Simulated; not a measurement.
A crystal relaxed with r2SCAN has space group P4/mmm (No. 123) and a = 4.401 Å, c = 6.235 Å.

```csv
atom,site,x,y,z
O,1a,0.0000,0.0000,0.0000
Ba,1b,0.0000,0.0000,0.5000
Xx,1d,0.5000,0.5000,0.5000
Ba,1c,0.5000,0.5000,0.0000
```

With r2SCAN the gap is 1.81 eV and direct, at Γ. With HSE06 the gap is 2.53 eV and direct, at Γ. Meshes: r2SCAN 6×6×4, HSE06 4×4×4. r2SCAN's ε∞ is 4.5 along all three axes, to this precision.

Problem. Which element is Xx?
A. S
B. Se
C. Te

Solution. B. Xx is Se: Ba2SeO as one 4-atom ordering (P4/mmm) on the rocksalt lattice. O is surrounded by 6 Ba at 3.11–3.12 Å; Ba is surrounded by 4 Se at 3.11 Å and 2 O at 3.12 Å; Se is surrounded by 6 Ba at 3.11–3.12 Å; Ba is surrounded by 4 O at 3.11 Å and 2 Se at 3.12 Å.

The calculation is spin-unpolarised, and the structure need not be a phase that has been made.

Spin-orbit coupling is left out.

The meshes of the hybrids are coarse, so their gaps aren't converged to the digits shown.

Cost: 7 timed runs behind this (inputs of 4 atoms) took 6.9 s to 3.1 min of wall time each (median 28 s), on 2 threads (processor not recorded). Among them: r2SCAN single point, 11 s; HSE06 single point, 2 min. The times give a sense of scale, and aren't a controlled comparison. The program was a development build.
